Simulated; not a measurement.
Theory: DFT PBE, scalar-relativistic, plane waves, PAW. All cells share a 420 eV cutoff and Γ-centred k meshes spaced about 0.3 Å⁻¹ or finer (0.25 for metals, 2π included). No spin polarisation.

Relaxed structures of Hf2Bi3O2, with energies over the first row. Coordination counts Bi or Hf atoms around O (for each partner element, those within 1.25 times its shortest distance or 1.15 times the sum of covalent radii, where it is the nearest in units of that sum or under 1.3).

| # | form | sites | V (Å³/atom) | coordination | ΔE (meV/atom) |
| --- | --- | --- | --- | --- | --- |
| 1 | Cmmm | Hf 4i; Bi 4j, 2a; O 4j | 21.7 | O 4 | 0 |
| 2 | Cmmm | Hf 4e; Bi 4f, 2b; O 4i | 29.8 | O 2 | 55 |
| 3 | P4mm | Hf 1a, 1a; Bi 1b, 2c; O 2c | 22.8 | O 2 | 166 |

A further structure, relaxed alike:

```yaml
crystal:
  lattice:
    - [5.53806, 0.00000, 0.00000]
    - [-2.76903, 4.79610, 0.00000]
    - [0.00000, 0.00000, 7.86526]
  atoms:
    - { symbol: Hf, position: [0.00000, 0.00000, 0.00000] }
    - { symbol: Hf, position: [0.00000, 0.00000, 0.50000] }
    - { symbol: Bi, position: [0.33333, 0.66667, 0.00000] }
    - { symbol: Bi, position: [0.66667, 0.33333, 0.50000] }
    - { symbol: Bi, position: [0.66667, 0.33333, 0.00000] }
    - { symbol: O, position: [0.00000, 0.00000, 0.25219] }
    - { symbol: O, position: [0.00000, 0.00000, 0.74781] }
```

Problem. Place it among the others.

Solution. It falls between rows 2 and 3, 113 meV/atom above row 1, with space group P-6m2 (No. 187) and 29.8 Å³/atom. Counting Bi or Hf atoms around O, this cell has O 2 and row 1 has O 4. Hf on its first site is surrounded by 2 O at 1.98 Å and 6 Bi at 3.20 Å; around Hf on its second site lie 2 O at 1.95 Å and 3 Bi at 3.20 Å; Bi on its first site has 3 Hf at 3.20 Å, 3 Bi at 3.20 Å and 6 O at 3.76 Å; around O lie 2 Hf at 1.95–1.98 Å and 9 Bi at 3.74–3.76 Å; 2 more sites not described.

Spin–orbit coupling, which can matter for Bi and Hf, is left out. In Cmmm at 21.7 Å³/atom, Cmmm at 29.8 Å³/atom, P-6m2, P4mm an odd number of electrons in the primitive cell allows no gap without spin; a larger cell or a magnetic state could open one. A magnetic state wasn't ruled out in cells without spin, among them P-6m2, P4mm. Cells relaxed within their symmetry can be saddle points.

Cost: 4 of the runs behind this (PBE cell relaxation; inputs of 7 atoms) took 2.2 to 24 min of wall time each, on one thread of Arm Neoverse V1. Launch command: `dft run input.yaml --threads 1 --pin off --max-ram 2560MiB --backend cpu --events-out ev --progress --plain --runs-dir out`. The hosts were shared, and the program was a development build.
